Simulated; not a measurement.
Theory: DFT PBE, scalar-relativistic, plane waves, PAW, and for the lanthanide a 4f-in-core norm-conserving potential. Settings: cutoff 690 eV, Γ-centred meshes spaced at most about 0.3 Å⁻¹, and about 0.25 Å⁻¹ or finer for metals (2π included), Gaussian smearing. No spin polarisation.

All energies are static (0 K, no zero-point motion).

**Question.** Order these relaxed structures of Tb3YPb by energy, lowest first, with the energy over the lowest of them.
A.

```
CELL_PARAMETERS angstrom
5.35413 0.00000 0.00000
-2.67706 4.63681 0.00000
0.00000 0.00000 6.56730
ATOMIC_POSITIONS crystal
Tb 0.00000 0.00000 0.92770
Tb 0.33333 0.66667 0.37675
Tb 0.66667 0.33333 0.64876
Y 0.33333 0.66667 0.89618
Pb 0.66667 0.33333 0.15062
```

B.

```
CELL_PARAMETERS angstrom
4.47887 0.00000 0.00000
0.00000 4.47887 0.00000
0.00000 0.00000 8.21918
ATOMIC_POSITIONS crystal
Tb 0.00000 0.50000 0.67755
Tb 0.00000 0.00000 0.33482
Tb 0.50000 0.00000 0.67755
Y 0.50000 0.50000 0.07889
Pb 0.00000 0.00000 0.96746
```

C.

```
CELL_PARAMETERS angstrom
4.89478 0.00000 0.00000
0.00000 4.89478 0.00000
0.00000 0.00000 7.09016
ATOMIC_POSITIONS crystal
Tb 0.50000 0.50000 0.15381
Tb 0.00000 0.50000 0.45816
Tb 0.50000 0.00000 0.45816
Y 0.00000 0.00000 0.02713
Pb 0.50000 0.50000 0.74465
```

**Answer.** B (0 meV/atom), A (32 meV/atom), C (68 meV/atom). Forms: B P4mm; A P3m1; C P4mm. Counting all near atoms (those within 1.25 times the shortest distance at each site; a plus sign parts nearer from farther groups; a slash parts the counts of unlike sites): B has Tb 1+4/6+2, Y 4+8, Pb 9; A has Tb 8/3+6/11, Y 11, Pb 11; C has Tb 1+8/8+2, Y 12, Pb 5. All come from invented guesses. Even the lowest of the cells shown lies +0.04 eV/atom against the elements.

Spin–orbit coupling, which can matter for Pb, is left out. Cells relaxed within their symmetry can be saddle points. Some types were kept out of the candidates beforehand, so the set may lack a known form.

The lanthanide is trivalent by construction, without f bands, f moments or other valences. The reference runs of the other elements, and any phases without the lanthanide, used 420 eV, which shifts energies against them by under 10 meV/atom. The lanthanide's reference is the lowest of its hcp, dhcp and fcc cells.
